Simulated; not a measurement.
All numbers below come from DFT PBE, scalar-relativistic, plane waves, PAW. Cutoff 420 eV, Γ-centred meshes of about 0.25 Å⁻¹ or finer for metals and 0.3 Å⁻¹ for insulators (2π included), Gaussian smearing. No spin polarisation.

These are static total energies at zero pressure.

Two relaxed structures of LaH2Rh3:

1.

```xyz
6
Lattice="4.4309 0.0000 0.0000 -2.2155 3.8373 0.0000 0.0000 0.0000 5.4653" Properties=species:S:1:pos:R:3 pbc="T T T"
La    0.0000    0.0000    0.0000
H     0.0000    2.5582    4.9359
H     2.2155    1.2791    0.5293
Rh    0.0000    2.5582    3.3231
Rh    2.2155    1.2791    2.1422
Rh    0.0000    0.0000    2.7326
```

2.

```xyz
6
Lattice="2.3159 -3.9884 0.0000 2.3159 3.9884 0.0000 0.0000 0.0000 5.2624" Properties=species:S:1:pos:R:3 pbc="T T T"
La    2.3159    0.0000    2.8115
H     1.1579   -1.9942    3.9162
H     1.1579    1.9942    3.9162
Rh    2.3159    2.6868    4.9971
Rh    2.3159   -2.6868    4.9971
Rh    2.3159    0.0000    0.3372
```

Problem. Which form is favoured at zero pressure, and by what margin per atom?

Solution. Cell 2 is lower, by 11 meV/atom. Cell 1 has space group P-3m1 (No. 164), 15.5 Å³/atom and no gap on its mesh; cell 2 has space group Cmm2 (No. 35), 16.2 Å³/atom and no gap. Counting H atoms around La and Rh (those within 1.25 times the shortest such distance or 1.15 times the sum of covalent radii; a plus sign parts nearer from farther groups; the shortest distance is added where it is long for a bond; a slash parts the counts of unlike sites), cell 1 has La 6, Rh 1/6+6 from 3.4 Å and cell 2 has La 4, Rh 2/4 from 2.9 Å. The lower one is the more open, so pressure narrows the difference. In cell 1, La is surrounded by 6 H at 2.61 Å, 2 Rh at 2.73 Å, 6 Rh at 3.34 Å, 6 Rh at 4.19 Å and 6 La at 4.43 Å; H has 1 Rh at 1.61 Å and 3 La at 2.61 Å; Rh on a site of symmetry 3m has 1 H at 1.61 Å, 3 Rh at 2.63 Å, 3 Rh at 2.82 Å and 3 La at 3.34 Å; 1 more site not described. In cell 2, La has 1 Rh at 2.47 Å, 4 H at 2.56 Å, 1 Rh at 2.79 Å and 6 Rh at 3.44–3.46 Å; H is surrounded by 2 Rh at 1.73 Å, 2 H at 2.32 Å, 2 La at 2.56 Å and 2 Rh at 2.86 Å; Rh on a site of symmetry m has 2 H at 1.73 Å, 6 Rh at 2.60–2.75 Å and 3 La at 3.44–3.46 Å; 1 more site not described. Both come from trial cells of a structure search, whose lowest cell (R-3m, 13.4 Å³/atom) lies 64 meV/atom below the lower of the two.

For metals, differences of a few meV/atom aren't resolved. With hydrogen, zero-point motion can shift such differences by 10 meV/atom or more. Trial moments fell under 0.15 μB along the way in P-3m1 and Cmm2; another start might hold them. Cells relaxed within their symmetry can be saddle points. Some structure types and database cells were kept out of the candidates from the start, so a known form may be missing.

Wall-clock times with 6 atoms in the input, where recorded: PBE single point (2 runs), 18 to 27 s each; PBE cell relaxation (3 runs), 59 s to 3.1 min each. They ran on one thread of Intel Xeon Platinum 8375C (Ice Lake). Launch command: `dft run input.yaml --threads 1 --pin off --max-ram 2560MiB --backend cpu --events-out ev --progress --plain --runs-dir out`. Each time covers all that its run computed. The hosts were shared, so the times are rough. The program was a development build.
